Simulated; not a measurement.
Cd₂TeO as one 4-atom ordering (R3m) on the zincblende lattice: a band-structure calculation (PBE). The cell was relaxed beforehand with r2SCAN.

```yaml
crystal:
  lattice:
    - [2.0067969927, 1.1586247839, 6.9865970086]
    - [-2.0067969927, 1.1586247839, 6.9865970086]
    - [0.0, -2.3172495679, 6.9865970086]
  atoms:
    - { symbol: O, position: [-0.0011213644, -0.0011213644, -0.0011213644] }
    - { symbol: Te, position: [0.5065428941, 0.5065428941, 0.5065428941] }
    - { symbol: Cd, position: [0.6429830462, 0.6429830462, 0.6429830462] }
    - { symbol: Cd, position: [0.1015954242, 0.1015954242, 0.1015954242] }
kpoints:
  mp_grid: { grid: [8, 8, 8] }
  band_path:
    path:
      - [[0.0, 0.0, 0.0], [-0.5, -0.5, -0.5], [-0.5, -0.185000909623, -0.814999090377]]
      - [[-0.185000909623, 0.185000909623, -0.5], [2.695469984802e-16, 9.284951617665e-17, -0.5], [0.0, 0.0, 0.0], [2.394032291916e-16, 0.3425004548115, -0.3425004548115]]
      - [[-0.3425004548115, 6.938207089782e-17, -0.6574995451885], [-0.5, 1.774669918192e-18, -0.5], [0.0, 0.0, 0.0]]
    npoints: 10
hamiltonian:
  xc: pbe
scf:
  occupations: { method: fermi_dirac, width: 0.02 }
  n_extra_bands: 5
output:
  forces: true
  stress: true
  eigenvalues: true
  write_density: true
  write_potential: true
  elf: true
  volumetric_format: npy
```

The output follows, shortened, with numbered blanks.
```
Pseudopotential: O, paw, valence charge 6, recommended cutoff 420 eV (normal)
Pseudopotential: Te, paw, valence charge 16, recommended cutoff 420 eV (normal)
Pseudopotential: Cd, paw, valence charge 20, recommended cutoff 420 eV (normal)
Functional definition: PBE
Crystal: 4 atoms, lattice volume = 97.468 Å³
Basis set: ecut = 420 eV, 1931 PW (Γ), FFT grids on a1−a2, a2, −a2+a3
Bands: 36, of which v1, the nominal top of the filled ones, is band 31 counted from 1 (30 counted from 0)
Symmetry: 6 space group operations
Space group: R3m (ITA 160)
k-points: 65 of 512 (time reversal used)
SCF converged after 7 iterations
Free energy (F): -24055.816037 eV
Internal energy: -24055.812751 eV  (E = F + TS)
E sigma→0 (E₀):  -24055.814394 eV
Entropy (-TS):   -0.003285 eV (-0.821 meV/atom)
[1]
--- Per-component energies (eV) ---
  E_band       = -1225.970723
  E_kinetic    = 1362.970588
  E_local      = -9028.658142
  E_nonlocal   = -194.002114
  E_hartree    = 4385.491246
  E_xc         = -550.600515
  E_vxc        = -640.229935
  E_paw        = -12987.419802
  E_vpaw       = -1497.036351
  E_ewald      = -7043.596195
  E_smearing   = -0.003285
--- Forces (eV/Å), atoms counted from 1 ---
[2]
--- Stress (GPa, compression-positive) ---
[3]
--- Band table (eV; the first three rows and the last of 65) ---
[4]
```

The rows of the band table are 0: (0, 0, 0) = Γ, 1: (0, 0, 1/8), 2: (0, 0, 1/4), 64: (-1/2, -1/2, -1/2) = T.

Q: Fill in the blanks. They hold the stress, the forces, the Fermi energy and the band table.

A:
```
[1]
Fermi energy:    9.280112 eV
[2]
  atom   1  O       0.00000      0.00000    -0.09518
  atom   2  Te      0.00000      0.00000      0.10004
  atom   3  Cd      0.00000      0.00000      0.01065
  atom   4  Cd      0.00000      0.00000    -0.01553
[3]
        1.572938       0.000000       0.000000
        0.000000       1.572938       0.000000
        0.000000       0.000000       2.422977
  P = ⅓ Tr σ = 1.8563 GPa (18.563 kbar)
[4]
  k-point 0: bands = […, 3.7663, 6.8803, 6.8803, 7.2318, 7.7237, 9.5301, 9.5301, 12.9082, 14.8684, 15.4487, …]
  k-point 1: bands = […, 3.9181, 6.2779, 6.7815, 7.3547, 7.9454, 8.8743, 9.3051, 13.4394, 14.4056, 15.1624, …]
  k-point 2: bands = […, 4.3027, 5.5746, 6.5451, 6.6963, 7.3007, 8.8362, 9.4287, 12.9468, 13.6719, 14.5845, …]
  k-point 64: bands = […, 4.7920, 5.5834, 6.9028, 6.9028, 9.4632, 9.4934, 9.4934, 11.3433, 13.6637, 15.5005, …]
```
The trailing digits, and the zero of the energies, depend on the potentials and thresholds.

With PBE the bands overlap by 0.50 eV (counted from 1, band 31 peaks at Γ and band 32 bottoms out at Γ–S₀ (0.30 of the way from Γ)): no gap. The mean pressure at these positions is +1.86 GPa, compression counted positive. The largest force is 0.10 eV/Å.

Command: `dft run input.yaml --threads 2 --pin off --max-ram 2211MiB --backend cpu --events-out ev --progress --plain --runs-dir out`. It took 18 s on 2 threads of Arm Neoverse V1 (shared host), load about 0.4 per core; peak host memory 0.47 GiB.

All values are calculated for a non-magnetic cell, which may be hypothetical.

The runs are scalar-relativistic, without spin-orbit coupling.

Where bands overlap, v1 and c1 are numbered by the electron count and aren't everywhere filled or empty.

Overlapping bands make a metal at that level, for which these meshes are coarse; small forces, stresses and energy differences are uncertain. A small overlap in a semilocal functional can be an artefact that a hybrid or GW lifts.
